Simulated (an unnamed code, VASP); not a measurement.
# One calculation of BeH2, two programs

INCAR

```
SYSTEM = BeH2
  ALGO = Normal
  EDIFF = 1E-6
  EDIFFG = -0.01
  ENCUT = 600
  GGA = PE
  IBRION = 2
  ISIF = 3
  ISMEAR = 0
  LASPH = .True.
  LCHARG = .False.
  LREAL = Auto
  LWAVE = .False.
  NELM = 100
  NSW = 100
  PREC = Accurate
  SIGMA = 0.02
```

Contents of KPOINTS:

```
k-points
0
Gamma
  4 4 6
  0 0 0
```

POSCAR

```
BeH2
1.0
    3.2306867224     -7.0105882978      0.0000000000
    3.2306867224      7.0105882978      0.0000000000
    0.0000000000      0.0000000000      4.5874576731
Be H
6 12
Direct
    0.0088285230      0.3999828419      0.7500000000
    0.3999828419      0.0088285230      0.2500000000
    0.6000171581      0.9911714770      0.7500000000
    0.9911714770      0.6000171581      0.2500000000
    0.4414320768      0.5585679232      0.7500000000
    0.5585679232      0.4414320768      0.2500000000
    0.8412179580      0.1587820420      0.7500000000
    0.0000000000      0.5000000000      0.5000000000
    0.0000000000      0.5000000000      0.0000000000
    0.2015554122      0.4156492563      0.7500000000
    0.5000000000      0.0000000000      0.0000000000
    0.5000000000      0.0000000000      0.5000000000
    0.1587820420      0.8412179580      0.2500000000
    0.4156492563      0.2015554122      0.2500000000
    0.5843507437      0.7984445878      0.7500000000
    0.7984445878      0.5843507437      0.2500000000
    0.5000000000      0.5000000000      0.5000000000
    0.5000000000      0.5000000000      0.0000000000
```

Input for the unnamed code:

```yaml
crystal:
  lattice:
    - [3.2306867224, -7.0105882978, 0.0]
    - [3.2306867224, 7.0105882978, 0.0]
    - [0.0, 0.0, 4.5874576731]
  atoms:
    - { symbol: Be, position: [0.008828523, 0.3999828419, 0.75] }
    - { symbol: Be, position: [0.3999828419, 0.008828523, 0.25] }
    - { symbol: Be, position: [0.6000171581, 0.991171477, 0.75] }
    - { symbol: Be, position: [0.991171477, 0.6000171581, 0.25] }
    - { symbol: Be, position: [0.4414320768, 0.5585679232, 0.75] }
    - { symbol: Be, position: [0.5585679232, 0.4414320768, 0.25] }
    - { symbol: H, position: [0.841217958, 0.158782042, 0.75] }
    - { symbol: H, position: [0.0, 0.5, 0.5] }
    - { symbol: H, position: [0.0, 0.5, 0.0] }
    - { symbol: H, position: [0.2015554122, 0.4156492563, 0.75] }
    - { symbol: H, position: [0.5, 0.0, 0.0] }
    - { symbol: H, position: [0.5, 0.0, 0.5] }
    - { symbol: H, position: [0.158782042, 0.841217958, 0.25] }
    - { symbol: H, position: [0.4156492563, 0.2015554122, 0.25] }
    - { symbol: H, position: [0.5843507437, 0.7984445878, 0.75] }
    - { symbol: H, position: [0.7984445878, 0.5843507437, 0.25] }
    - { symbol: H, position: [0.5, 0.5, 0.5] }
    - { symbol: H, position: [0.5, 0.5, 0.0] }
basis:
  ecutwfc: 420
kpoints:
  mp_grid: { grid: [4, 4, 6] }
hamiltonian:
  xc: pbe
scf:
  occupations: { method: gaussian, width: 0.02 }
output:
  forces: true
  stress: true
  eigenvalues: true
relax:
  adjacent_minimum: "off"
  f_tol: 0.01
  max_steps: 80
  cell: { stress_tol: 0.05 }
```

Alike in both runs: task relaxation of cell and atoms; functional PBE; k mesh 4 × 4 × 6; occupations gaussian, width 0.02 eV; no spin polarisation.

|  | VASP | unnamed code |
| --- | --- | --- |
| version | VASP 6.6.1 | unnamed code |
| potentials or method | VASP PAW PBE potentials, release 64 (Be, H) | scalar-relativistic, plane waves, PAW |
| plane-wave cutoff (eV) | 600 | 420 |
| valence electrons in the cell | 24 | 24 |

The unnamed code gave:

```
gap on the k mesh at the Fermi level, each at its own relaxed structure (eV) : 6.08
relaxed volume (Å³/atom)                                                     : 11.56
relaxed cell length with the largest relative difference (Å)                 : 7.725
```

What did VASP give for the same quantities?

gap on the k mesh at the Fermi level, each at its own relaxed structure (eV): 6.06; relaxed volume (Å³/atom): 11.54; relaxed cell length with the largest relative difference (Å): 7.719.

Caveats: the relaxation stopped at its first step, so nothing moved. A k mesh can miss the band edges.

Run times:

|  | unnamed code | VASP |
| --- | --- | --- |
| wall time | 23 s | not given |
| run on | 1 thread | 1 core |
| processor | Arm Neoverse V2 | AMD EPYC 9R45 (Zen 5) |
| launch command | `dft run input.yaml --threads 1 --pin off --max-ram 2560MiB --backend cpu --events-out ev --progress --plain --runs-dir out` | `mpirun -np 1 vasp_std > vasp.out` |

Each run was timed once on a host shared with other jobs, which can slow it. The unnamed code's time covers its whole relaxation, of 3 steps. The unnamed code was a development build.
